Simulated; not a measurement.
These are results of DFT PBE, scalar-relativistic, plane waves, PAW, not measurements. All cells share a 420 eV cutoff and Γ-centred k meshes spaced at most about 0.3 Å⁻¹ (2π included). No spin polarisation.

All energies are static (0 K, no zero-point motion).

Two relaxed structures of B5C2:

1.

```xyz
14
Lattice="4.1375 -2.7568 0.0000 4.1375 2.7568 0.0000 -2.4438 0.0000 4.3450" Properties=species:S:1:pos:R:3 pbc="T T T"
B     4.1213   -1.3077    0.9096
B     1.7099   -1.3077    3.4355
B     1.7099    1.3077    3.4355
B     4.1213    1.3077    0.9096
B     6.8781    0.8984    0.0174
B    -1.0469   -0.8984    4.3276
B     6.8781   -0.8984    0.0174
B    -1.0469    0.8984    4.3276
B     7.4368    0.0000    1.4400
B    -1.6056    0.0000    2.9050
C     3.9893    0.0000    1.8081
C     1.8419    0.0000    2.5369
C     4.9246    0.0000    3.0149
C     0.9066    0.0000    1.3301
```

2.

```xyz
14
Lattice="4.0992 -2.7602 0.0000 4.0992 2.7602 0.0000 -2.0937 0.0000 4.2689" Properties=species:S:1:pos:R:3 pbc="T T T"
B     4.1025   -1.3214    0.9115
B     2.0022   -1.3214    3.3573
B     2.0022    1.3214    3.3573
B     4.1025    1.3214    0.9115
B     6.8087    0.8906    0.0272
B    -0.7040   -0.8906    4.2417
B     6.8087   -0.8906    0.0272
B    -0.7040    0.8906    4.2417
B     5.0632    0.0000    2.8891
B     1.0415    0.0000    1.3797
C     3.8712    0.0000    1.7863
C     2.2335    0.0000    2.4826
C     7.4852    0.0000    1.4448
C    -1.3805    0.0000    2.8241
```

Task: Which arrangement of the elements on these sites is preferred, and by what margin?

Result: Cell 2 is lower, by 21 meV/atom. The two share one framework of sites and differ in which element sits where. Cell 1 has space group C2/m (No. 12), 7.1 Å³/atom and a gap of 0.95 eV on its mesh; cell 2 has space group C2/m (No. 12), 6.9 Å³/atom and a gap of 2.53 eV. Counting B atoms around C (those within 1.25 times the shortest such distance or 1.15 times the sum of covalent radii; a slash parts the counts of unlike sites), cell 1 has C 2/5 and cell 2 has C 3/5. Cell 1 holds B–B bonds in all directions (shortest 1.65 Å) and C–C pairs (shortest 1.53 Å); cell 2 holds B–B nets (shortest 1.64 Å) and C–C pairs (shortest 1.53 Å). Even the lower one lies +0.03 eV/atom against the reference forms of the elements (uncorrected), so neither is stable at this level. In cell 1, around B on a site of symmetry 1 lie 1 C at 1.59 Å, 4 B at 1.73–1.82 Å and 1 C at 1.77 Å; B on a second site of symmetry 1 is surrounded by 5 B at 1.65–1.80 Å and 1 C at 1.69 Å; around C on its first site lie 1 C at 1.53 Å and 2 B at 1.59 Å; 2 more sites not described. In cell 2, around B on a site of symmetry 1 lie 2 C at 1.60–1.69 Å and 4 B at 1.74–1.84 Å; B on a second site of symmetry 1 has 5 B at 1.64–1.78 Å and 1 C at 1.81 Å; C on its first site is surrounded by 3 B at 1.60–1.62 Å and 1 C at 1.78 Å; 2 more sites not described. Both come from invented guesses.

Kohn–Sham gaps at this level usually fall short of measured ones. Cells relaxed within their symmetry can be saddle points.
